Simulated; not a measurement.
# BaSrO2: the cost of one run

Program: an electronic-structure code. Level of theory: DFT PBE, scalar-relativistic, plane waves, PAW. These are calculated values, not measurements.

## Step 1: Starting point

The structure is trigonal, space group R-3m (No. 166). The conventional cell has a = 3.821 Å, b = 3.821 Å, c = 18.771 Å, α = 90.00°, β = 90.00°, γ = 120.00°. Around Ba (site symmetry -3m) lie 6 O at 2.77 Å. Sr (site symmetry -3m) has 6 O at 2.65 Å as nearest neighbours. Around O (site symmetry 3m) lie 3 Sr at 2.65 Å and 3 Ba at 2.77 Å.

As a file:

```cif
data_structure
_symmetry_space_group_name_H-M 'R-3m:H'
_symmetry_Int_Tables_number 166
_cell_length_a 3.8212
_cell_length_b 3.8212
_cell_length_c 18.7710
_cell_angle_alpha 90.000
_cell_angle_beta 90.000
_cell_angle_gamma 120.000
_cell_volume 237.36
loop_
_atom_site_label
_atom_site_type_symbol
_atom_site_symmetry_multiplicity
_atom_site_Wyckoff_symbol
_atom_site_fract_x
_atom_site_fract_y
_atom_site_fract_z
_atom_site_occupancy
Ba1 Ba 3 a 0.00000 0.00000 0.00000 1
Sr1 Sr 3 b 0.66667 0.33333 0.83333 1
O1 O 6 c 0.00000 0.00000 0.75550 1
```

This is candidate A: structure listed in a database for this formula (R-3m, No. 166).

(A quick probe on a coarse mesh, which set the mesh and smearing, is not shown.)

## Step 3: Relaxing cell and atoms (candidate A)

File input.yaml:

```yaml
crystal:
  lattice:
    - [1.9105812687, 1.1030746098, 6.2569878754]
    - [-1.9105812687, 1.1030746098, 6.2569878754]
    - [0.0, -2.2061492196, 6.2569878754]
  atoms:
    - { symbol: Ba, position: [0.0, 0.0, 0.0] }
    - { symbol: Sr, position: [0.5, 0.5, 0.5] }
    - { symbol: O, position: [0.755501, 0.755501, 0.755501] }
    - { symbol: O, position: [0.244499, 0.244499, 0.244499] }
basis:
  ecutwfc: 420
kpoints:
  mp_grid: { grid: [6, 6, 6] }
hamiltonian:
  xc: pbe
scf:
  occupations: { method: gaussian, width: 0.02 }
output:
  forces: true
  stress: true
  eigenvalues: true
relax:
  adjacent_minimum: "off"
  f_tol: 0.01
  max_steps: 80
  cell: { stress_tol: 0.05 }
```

Command:

```
dft run input.yaml --threads 1 --pin off --max-ram 2560MiB --backend cpu --events-out ev --progress --plain --runs-dir out
```

**Question.** How long does this run take on 1 thread of Arm Neoverse V2, shared host, and how much memory does it need?

About 21 s, with a peak of 0.37 GiB.
